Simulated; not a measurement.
Structure relaxation of KGaF3

Computed with DFT PBE, scalar-relativistic, plane waves, PAW. Cutoff 420 eV, Γ-centred k mesh, Gaussian smearing, no spin polarisation in the final step.

KGaF3 was placed on the cubic perovskite structure type (Pm-3m, No. 221), with K in place of Sr, Ga in place of Ti, F in place of O, at a guessed volume.

```yaml
crystal:
  lattice:
    - [4.33685, 0.00000, 0.00000]
    - [0.00000, 4.33685, 0.00000]
    - [0.00000, 0.00000, 4.33685]
  atoms:
    - { symbol: K, position: [0.00000, 0.00000, 0.00000] }
    - { symbol: Ga, position: [0.50000, 0.50000, 0.50000] }
    - { symbol: F, position: [0.00000, 0.50000, 0.50000] }
    - { symbol: F, position: [0.50000, 0.00000, 0.50000] }
    - { symbol: F, position: [0.50000, 0.50000, 0.00000] }
```

Cell and atoms relax at zero pressure; the relaxation can't lower the symmetry of the start.

The zero of energy is the elements' standard structures at the same level (F₂ as a molecule); no fitted shifts are applied.

(1) What does it relax into?

(2) What are its volume, energy, density and gap?

Answers

(1) It keeps Pm-3m (No. 221). The result still has the cubic perovskite structure. Conventional cell: a = 4.295 Å. K has 12 F at 3.04 Å; Ga has 6 F at 2.15 Å; F is coordinated by 2 Ga at 2.15 Å.

```
K Ga F
1.0
     4.29548    0.00000    0.00000
     0.00000    4.29548    0.00000
     0.00000    0.00000    4.29548
K Ga F
1 1 3
Direct
  0.00000 0.00000 0.00000
  0.50000 0.50000 0.50000
  0.00000 0.50000 0.50000
  0.50000 0.00000 0.50000
  0.50000 0.50000 0.00000
```

(2) The volume per atom is 15.85 Å³, the density is 3.47 g/cm³ and the energy over the elements is -2.38 eV/atom. The gap on the 10×10×10 mesh is 0 eV (a metal).

The final run used a 10×10×10 mesh on its 5-atom cell and 0.10 eV smearing. The k mesh leaves about 4 meV/atom of noise in metals. A later test with randomly moved atoms came back to it.

Symmetry holds off the tilts and polar distortions that many cubic perovskites undergo.

Cost: 4 runs of about 7.1 core-minutes in all, on Arm Neoverse N1 (shared hosts).